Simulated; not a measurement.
Forms of ScTiTe₃: one energy to predict

Computed with DFT PBE, scalar-relativistic, plane waves, PAW. Settings: cutoff 420 eV, Γ-centred meshes spaced at most about 0.3 Å⁻¹, and about 0.25 Å⁻¹ or finer for metals (2π included), Gaussian smearing. Spin is collinear.

All energies are static (0 K, no zero-point motion). Rows are sorted by volume; energies count from the lowest form computed. Coordination counts Te atoms around Sc and Ti (those within 1.25 times the shortest such distance or 1.15 times the sum of covalent radii, 1.27 where that leaves under three; a plus sign parts nearer from farther groups; the shortest distance is added where it exceeds 1.18 times the sum of covalent radii). The table shows 5 of 7 forms computed.

| row | form | source | atoms | coordination | V (Å³/atom) | gap on mesh (eV) | moments | ΔE (meV/atom) |
| --- | --- | --- | --- | --- | --- | --- | --- | --- |
| 1 | Cmcm | invented | 10 | Sc 6+2, Ti 6 | 26.2 | 0 | parallel, 0.7 μB | 108 |
| 2 | R-3 | invented | 10 | Sc 6, Ti 6 | 28.2 | 0 | parallel, 0.4 μB | 0 |
| 3 | R-3 | invented | 10 | Sc 6, Ti 6 | 28.3 | 0 | parallel, 0.7 μB | 47 |
| 4 | R3m | invented | 5 | Sc 6, Ti 6 | 29.0 | 0 | parallel, 0.7 μB | 82 |
| 5 | cubic perovskite type, Pm-3m | invented | 5 | Sc 12 from 3.8 Å, Ti 6 | 30.3 | 0 | parallel, 0.6 μB | ? |

The cell of row 5:

Space group Pm-3m (No. 221). a = 5.333 Å, b = 5.333 Å, c = 5.333 Å, α = 90.00°, β = 90.00°, γ = 90.00°
```
atom  site  symmetry       x       y       z
  Sc    1a      m-3m  0.0000  0.0000  0.0000
  Ti    1b      m-3m  0.5000  0.5000  0.5000
  Te    3c    4/mm.m  0.5000  0.5000  0.0000
```

**Question.** Estimate the missing energy, and say where the row ranks.

**Answer.** 0.79 eV/atom, which puts it above row 1, the highest in the table. Counting Te atoms around Sc and Ti, row 5 has Sc 12 from 3.8 Å, Ti 6 and the lowest form (row 2) has Sc 6, Ti 6.

An observed structure of this formula, if there is one, may be missing.

Weakly bound directions are ill-defined at this level, which has no dispersion term (R3m), and this can change margins and order among such cells. These runs have no spin–orbit coupling, which can matter for Te. Another magnetic order may lie lower. Cells relaxed within their symmetry can be saddle points. Some types were kept out of the candidates beforehand, so the set may lack a known form.
